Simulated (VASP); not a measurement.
The system is VSe.

```
V Se
1.0
     3.31951    0.00000    0.00000
     0.00000    3.31951    0.00000
     0.00000    0.00000    3.31951
V Se
1 1
Direct
  0.00000 0.00000 0.00000
  0.50000 0.50000 0.50000
```

The cell comes from a database or a generator and needn't be the stable form of this composition.

Base run:

* Program: VASP 6.6.1
* Functional: PBE
* Potentials or basis: VASP PAW PBE potentials, release 64 (V_sv, Se)
* Cutoff: 520 eV
* k mesh: 6 × 6 × 6
* Occupations: gaussian, width 0.05 eV
* Spin: collinear spin, ferromagnetic start
* Starting moments: [2.0, 0.0] μB
* Fixed moment: 0 μB
* Hubbard terms: V d U = 4 eV

Its results: pressure -9.0 GPa.

Task: The run is repeated on the same cell with these changes: hubbard terms from V d U = 4 eV to V d U = 2 eV; further incar settings from ALGO = Normal; EDIFF = 1e-06; NBANDS = 20 to ALGO = Fast; EDIFF = 1e-07. What comes out?

Result: Pressure -14.8 GPa.

Caveats: the moment is held away from its start; the total moment is fixed, so each spin has its own Fermi level.

Of two timed runs behind this (PBE+U single point; inputs of 2 atoms), the shorter took 43 s of wall time and the longer 58 s, on one MPI rank of Intel Xeon Platinum 8259CL (Skylake/Cascade Lake). Launch command: `mpirun -np 1 vasp_std > vasp.out`. The hosts were shared with other jobs.
